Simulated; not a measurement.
# A plane-wave run on RbInF₄

Input file of the program:

```yaml
crystal:
  lattice:
    - [3.809785, 0.0, 0.0]
    - [0.0, 3.809785, 0.0]
    - [0.0, 0.0, 6.566688]
  atoms:
    - { symbol: Rb, position: [0.5, 0.5, 0.5] }
    - { symbol: In, position: [0.0, 0.0, 0.0] }
    - { symbol: F, position: [0.5, 0.0, 0.0] }
    - { symbol: F, position: [0.0, 0.5, 0.0] }
    - { symbol: F, position: [0.0, 0.0, 0.277] }
    - { symbol: F, position: [0.0, 0.0, 0.723] }
  symmetry: { tolerance: 0.0003 }
kpoints:
  mp_grid: { grid: [7, 7, 4], shift: [0, 0, 0] }
  band_path:
    path:
      - [0.0, 0.0, 0.0]
      - [0.0, 0.5, 0.0]
      - [0.5, 0.5, 0.0]
      - [0.0, 0.0, 0.0]
      - [0.0, 0.0, 0.5]
      - [0.0, 0.5, 0.5]
      - [0.5, 0.5, 0.5]
      - [0.0, 0.0, 0.5]
    npoints: 7
magnetization:
  spin_polarized: false
scf:
  occupations: { method: fermi_dirac, width: 0.0831 }
  lower_state_search: "off"
  max_iter: 200
hamiltonian:
  pseudopotentials: { kind: paw }
  xc: pbe
basis:
  ecutwfc: 420
  fft_grid_basis: typed
output:
  forces: true
  stress: true
  eigenvalues: true
  bader: true
  populations: true
  elf: true
  write_potential: true
  volumetric_format: npy
  dos:
    e_range: [-12, 8]
    de: 0.05
    projected: { site_lists: { F: [F], In: [In], Rb: [Rb] } }
checkpoint:
  read: saved_state
```

The run starts from an earlier solution of this cell. 

Output (shortened):

```
Pseudopotentials: kind: paw
Pseudopotential: Rb, paw, valence charge 9, recommended cutoff 420 eV (normal), Rb.paw
Pseudopotential: In, paw, valence charge 13, recommended cutoff 420 eV (normal), In.paw
Pseudopotential: F, paw, valence charge 7, recommended cutoff 420 eV (normal), F.paw
Functional definition: PBE
  exchange = pbe_x(kappa = kappa, mu = beta*pi^2/3)
  correlation = pbe_c(beta = beta)
Crystal: 6 atoms, lattice volume = 95.312 Å³
Basis set: ecut = 420 eV, 1861 PW (Γ), exchange–correlation on 54×54×90 points (8 copies of the dense FFT grid, shifted against one another)
Bands: 31, of which v1, the nominal top of the filled ones, is band 25 counted from 1 (24 counted from 0)
Symmetry: 16 space group operations
Space group: P4/mmm (ITA 123), of the structure as read, at distance tolerance 1.4e-3 Å
k-points: 30 of 196
Initial density: read from a saved state, or passed on in memory by an earlier SCF of this step, an earlier step, the calling program or the single point that the run made first
Functional: x = pbe(κ = 0.804, μ = 0.2195), c = pbe(β = 0.0667)
Free energy (F): -12100.2158 eV
Harris-Foulkes:  -12100.2158 eV  (|F-HF|=3.24e-8)
Internal energy: -12100.2158 eV  (E = F + TS)
E sigma→0 (E₀):  -12100.2158 eV
Fermi energy:    6.5968 eV
--- Per-component energies (eV) ---
  E_band       = -246.7168
  E_kinetic    = 1284.8919
  E_local      = -5234.3991  (includes V_loc(G=0)·N_el)
  E_nonlocal   = 847.5127
  E_hartree    = 2063.8946
  E_xc         = -667.7697
  E_vxc        = -649.4434  (∫ρ·V_xc dr)
  E_paw        = -7588.6588  (= ΣΔE_a)
  E_vpaw       = -623.0751  (= ΣTr[D̂ρ^β])
  E_aug_tail   = 0.0084  (compensation charges beyond the density's cutoff)
  E_ewald      = -2805.6959
  E_smearing   =  0.0000  (= −TS)
--- Stress (GPa, compression-positive) ---
       30.8079       0.0000       0.0000
        0.0000      30.8079       0.0000
        0.0000       0.0000      42.0958
  P = ⅓ Tr σ = 34.5705 GPa (345.705 kbar)
--- Löwdin populations: 6 sites ---
  site symbol       q [e]
     0     Rb      8.0831
     1     In     11.5357
     2      F      7.4997
     3      F      7.4997
     4      F      7.6029
     5      F      7.6029
  spilling = 0.0035 (of n_electrons = 50.0000)
--- Bader charges: 6 sites ---
  site symbol  charge [e]  shift [e]
     0     Rb      0.9112     0.0000
     1     In      2.2042     0.0176
     2      F     -0.7677     0.0049
     3      F     -0.7677     0.0049
     4      F     -0.7900     0.0039
     5      F     -0.7900     0.0039
```

Origin: a known structure type with other elements, at an estimated volume, so it need not be a known compound. Caveats: atoms or cell far from equilibrium.

Run time: the run behind this (6 atoms in its input) took 49 s of wall time on one thread (processor not recorded). The program was a development build.
